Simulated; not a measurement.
**GaCu₅, single run**

Run with:

```bash
dft run input.yaml --threads 1 --pin off --max-ram 2560MiB --backend cpu --events-out ev --progress --plain --runs-dir out
```

input.yaml:

```yaml
crystal:
  lattice:
    - [0.0, 3.248772, 3.248772]
    - [3.248772, 0.0, 3.248772]
    - [3.248772, 3.248772, 0.0]
  atoms:
    - { symbol: Ga, position: [0.0, 0.0, 0.0] }
    - { symbol: Cu, position: [0.625, 0.625, 0.625] }
    - { symbol: Cu, position: [0.125, 0.625, 0.625] }
    - { symbol: Cu, position: [0.625, 0.625, 0.125] }
    - { symbol: Cu, position: [0.625, 0.125, 0.625] }
    - { symbol: Cu, position: [0.25, 0.25, 0.25] }
  symmetry: { tolerance: 0.0003 }
kpoints:
  mp_grid: { grid: [5, 5, 5], shift: [0, 0, 0] }
magnetization:
  spin_polarized: false
scf:
  occupations: { method: methfessel_paxton, width: 0.0175 }
  max_iter: 100
hamiltonian:
  pseudopotentials: { kind: paw }
  xc: pbe
basis:
  ecutwfc: 420
output:
  forces: true
  stress: true
  eigenvalues: true
total_charge: 4
```

Origin of the cell: a known structure type with other elements, at an estimated volume, so it need not be a known compound.

Output (shortened):

```
SCF iter   1: F=—  HF=-37012.172637 eV  Δρ=5.58e-1  dr2=1.25e2
SCF iter   2: F=—  HF=-36982.101911 eV  S|Δr|=    0.00e0  Δρ=2.08e-1  dr2=1.46e1  defer=59
SCF iter   3: F=—  HF=-36975.461139 eV  S|Δr|=    0.00e0  Δρ=1.26e-1  dr2=8.77e0  defer=59
SCF iter   4: F=—  HF=-36974.705033 eV  S|Δr|=    0.00e0  Δρ=8.30e-2  dr2=2.67e0  defer=59
[… 7 lines left out …]
SCF iter  12: F=—  HF=-36975.086584 eV  S|Δr|=    0.00e0  Δρ=6.30e-4  dr2=2.48e-4  defer=39
SCF iter  13: F=—  HF=-36975.086543 eV  S|Δr|=    0.00e0  Δρ=6.76e-5  dr2=1.94e-6  defer=39
SCF iter  14: F=—  HF=-36975.086579 eV  S|Δr|=    0.00e0  Δρ=6.74e-5  dr2=2.53e-6  defer=39
SCF iter  15: F=-36975.086579 eV  HF=-36975.086579 eV  S|Δr|=    0.00e0  Δρ=4.62e-6  dr2=7.71e-9
SCF 1 converged in 15 iterations: F = -36975.086579 eV  dr2 = 7.71e-9
SCF converged after 15 iterations
Stability not checked: this state was not tested for a lower state beside it, because cold or Methfessel-Paxton smearing, or corrected tetrahedra, fill the levels in a way that the test cannot read (fill_not_monotonic; […]
Free energy (F): -36975.086579 eV
Harris-Foulkes:  -36975.086579 eV  (|F-HF|=8.88e-9)
Internal energy: -36975.086167 eV  (E = F + TS)
E sigma→0 (E₀):  -36975.086476 eV
[… 20 lines left out …]
  atom   2  Cu    -0.025299    -0.025299    -0.025299
  atom   3  Cu    -0.025299     0.025299     0.025299
  atom   4  Cu     0.025299     0.025299    -0.025299
  atom   5  Cu     0.025299    -0.025299     0.025299
  atom   6  Cu    -0.000000     0.000000    -0.000000
  max |Σ_I F_I| component: 1.27e-17 eV/Å
--- Stress (GPa, compression-positive) ---
       43.770100       0.000000       0.000000
       -0.000000      43.770100      -0.000000
       -0.000000      -0.000000      43.770100
  P = ⅓ Tr σ = 43.7701 GPa (437.701 kbar)
```

**Question.** What is wrong with this input?

**Answer.** It holds a charge that the system can't hold: `total_charge` typed as 4. The calculation finished and met its thresholds. Its numbers aren't properties of the system.

Time: 4 s on 1 thread of Intel(R) Xeon(R) 6975P-C (Granite Rapids) (shared host), peak memory 0.39 GiB, from the program's own first density.
